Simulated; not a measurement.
InP: frozen-core PAW against all-electron methods

```xyz
4
Lattice="4.2069 0.0000 0.0000 -2.1035 3.6433 0.0000 0.0000 0.0000 6.9032" Properties=species:S:1:pos:R:3 pbc="T T T"
In    0.0000    2.4289    0.0044
In    2.1035    1.2144    3.4559
P     0.0000    2.4289    2.5912
P     2.1035    1.2144    6.0428
```

Atoms are numbered in the order listed.

The structure comes from a relaxation in the same program, started in the wurtzite type, and has space group P6_3mc. Whether it is a known phase or the ground state wasn't checked.

No spin–orbit coupling, which matters for the heavy atoms here.

All numbers are computed: DFT, PBE, PAW with the program's default frozen-core files, scalar-relativistic; DFT, PBE, all-electron PAW with datasets made for the crystal, scalar-relativistic; DFT, PBE, all-electron LAPW, scalar-relativistic.

For PAW: a Γ-centred 11×11×6 k mesh, Fermi–Dirac smearing of 0.05 eV, cutoff 420 eV, no spin polarisation. The crystal-made all-electron datasets (AE datasets) take a cutoff of 240 eV at this cell. LAPW targets a basis error of 0.5 meV/atom. The runs share mesh, smearing and spin set-up. Plane-wave (PAW) pressures include the program's estimate of the Pulay term.

Stress and pressure are positive in compression.

Spin–orbit coupling is left out, which moves gradients at and beside heavy atoms by some per cent and at worst by a factor of two.

Levels count from the top of the valence band.

```csv
quantity,PAW,AE datasets,LAPW
pressure (GPa),0.00,0.00,0.00
band gap (eV),0.502,0.501,0.501
highest filled level at M (eV),-0.940,-0.939,-0.939
lowest empty level at M (eV),1.874,1.875,1.875
highest filled level at A (eV),-0.528,-0.527,-0.527
lowest empty level at A (eV),1.688,1.688,1.688
field gradient Vzz at In1 (10²¹ V/m²),0.38,0.37,–
field gradient Vzz at P3 (10²¹ V/m²),0.25,0.25,–
```

Run times: 3 timed runs behind this (inputs of 4 atoms) took 50 s to 2.4 min of wall time each, on one thread (processor not recorded). The program was a development build.
